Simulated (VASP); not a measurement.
Here is a VASP 6.6.1 calculation.

File INCAR:

```
SYSTEM = HgSe
PREC = Accurate
ENCUT = 520
EDIFF = 1E-6
ISMEAR = 0
SIGMA = 0.05
LREAL = .False.
LASPH = .True.
NELM = 100
ALGO = Normal
ISIF = 2
LWAVE = .False.
LCHARG = .False.
GGA = CA
NBANDS = 16
```

Contents of KPOINTS:

```
Automatic mesh
0
Gamma
  6 6 6
  0 0 0
```

POSCAR

```
HgSe
1.0
    3.4734929234      0.0000000000      0.0000000000
    0.0000000000      3.4734929234      0.0000000000
    0.0000000000      0.0000000000      3.4734929234
Hg Se
1 1
Direct
    0.0000000000      0.0000000000      0.0000000000
    0.5000000000      0.5000000000      0.5000000000
```

Potentials or basis: VASP PAW LDA potentials, release 64 (Hg, Se).

Run with:

```sh
$ cat potpaw_LDA.64/Hg/POTCAR potpaw_LDA.64/Se/POTCAR > POTCAR
$ mpirun -np 1 vasp_std > vasp.out
```

Task: What does it give for the pressure?

Result: 1.0 GPa.

Task: What does it give for the band gap on the k mesh?

Result: None (metal or under the smearing width).

The run has no spin-orbit coupling, so splittings on Hg are missing.

The LDA single point behind this (2 atoms in its input) took 15 s on one MPI rank of Intel Xeon Platinum 8488C (Sapphire Rapids). The host was shared, so the time is rough.
